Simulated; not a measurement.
**MgSc: a single-point run**

Wanted: a converged single-point run for MgSc, and a check of what comes out. The structure is shown as the input types it.

Program: an electronic-structure code. Level of theory: DFT, PBE, norm-conserving pseudopotentials, the program's default files, scalar-relativistic. These are calculated values, not measurements.

## 1. The starting structure

It takes space group Pm-3m (No. 221, cubic). Conventional cell: a = 3.596 Å, b = 3.596 Å, c = 3.596 Å, α = 90.00°, β = 90.00°, γ = 90.00°. Around Mg (site symmetry m-3m) lie 8 Sc at 3.11 Å. Around Sc (site symmetry m-3m) lie 8 Mg at 3.11 Å.

Coordinates:

```xyz
2
Lattice="3.5965 0.0000 0.0000 0.0000 3.5965 0.0000 0.0000 0.0000 3.5965" Properties=species:S:1:pos:R:3 pbc="T T T"
Mg    0.0000    0.0000    0.0000
Sc    1.7982    1.7982    1.7982
```

## 2. The calculation

input.yaml

```yaml
crystal:
  lattice:
    - [3.59645124, 0.0, 0.0]
    - [0.0, 3.59645124, 0.0]
    - [0.0, 0.0, 3.59645124]
  atoms:
    - { symbol: Mg, position: [0.0, 0.0, 0.0] }
    - { symbol: Sc, position: [0.5, 0.5, 0.5] }
kpoints:
  mp_grid: { grid: [10, 10, 10] }
scf:
  occupations: { method: fermi_dirac, width: 0.05 }
hamiltonian:
  xc: pbe
  pseudopotentials: { kind: nc }
output:
  forces: true
  stress: true
  eigenvalues: true
  efg: { contact_densities: true }
  populations: true
```

Command:

```console
$ dft run input.yaml --threads 1 --pin off --max-ram 2048MiB --backend cpu --events-out ev --progress --plain --runs-dir out
```

The program printed:

```text
Error: output.efg without hamiltonian.pseudopotentials.kind: paw|paw_fr|all_electron or hamiltonian.pseudopotentials.kind: all_electron — the all-electron EFG reconstruction needs the PAW one-centre densities; drop the efg request, or set kind: paw (paw_fr under spin-orbit coupling) (under a functional that reads the kinetic-energy density, kind: paw is refused in some combinations and carries risks of its own in the rest: see hamiltonian.xc for the refusals and hamiltonian.pseudopotentials.kind for the risks, both in the input reference; kind: paw is refused beside gw.static_remainder)
```

It took 0.02 s on 1 thread of Arm Neoverse V1, shared host; peak memory 0.031 GiB.

## 3. What went wrong

Nothing was computed: the input was turned down at the start. It says: «output.efg without hamiltonian.pseudopotentials.kind: paw|paw_fr|all_electron or hamiltonian.pseudopotentials.kind: all_electron — the all-electron EFG reconstruction needs the PAW one-centre densities; drop the efg request ...»

What was asked isn't available in this combination.

The cure: leave the request out or change the method.

## 4. Summary of results

| quantity | value |
| --- | --- |
| ending | refused |
| cause | not implemented for this set-up |

**Reading.** No usable result came of this input.
